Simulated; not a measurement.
The elements of this relaxed trial crystal are hidden behind letters.

```
lattice vectors (Å)
   6.1896    0.0000    0.0000
   0.0000    2.5628    0.0000
   0.0000    0.0000    4.2985
fractional positions
X 0.1676 0.7500 0.8943
X 0.3324 0.2500 0.3943
X 0.6676 0.7500 0.6057
X 0.8324 0.2500 0.1057
Z 0.9890 0.2500 0.5771
Z 0.5110 0.7500 0.0771
Z 0.4890 0.2500 0.9229
Z 0.0110 0.7500 0.4229
```

All numbers below come from DFT PBE, scalar-relativistic, plane waves, PAW. Plane waves to 420 eV, a 6×14×10 mesh through Γ for the 8-atom cell and 0.10 eV Gaussian smearing; no spin polarisation.

- Space group: Pnma (No. 62)
- Conventional cell: a = 6.190 Å, b = 2.563 Å, c = 4.299 Å
- Volume per atom: 8.52 Å³
- Density: 1.85 g/cm³
- Energy over the elements: +0.12 eV/atom
- Gap on the 6×14×10 mesh of the 8-atom cell: 0 eV (a metal)

Energies are uncorrected and count from the elements' standard states at the same level.

Question: X is an s-block element of period 2 and Z is a p-block element of period 2. Which elements are they?

Answer: X = Li, Z = C, so the formula is LiC, here in the FeB type. Density times volume gives a mean mass of 1.85 × 8.52/1.6605 = 9.5 u per atom, and this set has 9.5 u. Among the elements that the hints allow, noble gases aside, only these give it. Around Li lie 7 C at 2.17–2.47 Å and 8 Li at 2.56–2.70 Å; C is surrounded by 2 C at 1.45 Å and 7 Li at 2.17–2.47 Å.

A structure relaxed within its symmetry needn't be a true minimum.

Wall-clock times with 8 atoms in the input, where recorded: PBE single point (3 runs), 2.9 to 14 s each; PBE cell relaxation (2 runs), 72 to 82 s each. They ran on one thread of Arm Neoverse V2. Launch command: `dft run input.yaml --threads 1 --pin off --max-ram 2560MiB --backend cpu --events-out ev --progress --plain --runs-dir out`. The times give a sense of scale, and aren't a controlled comparison. The hosts were shared, and the program was a development build.
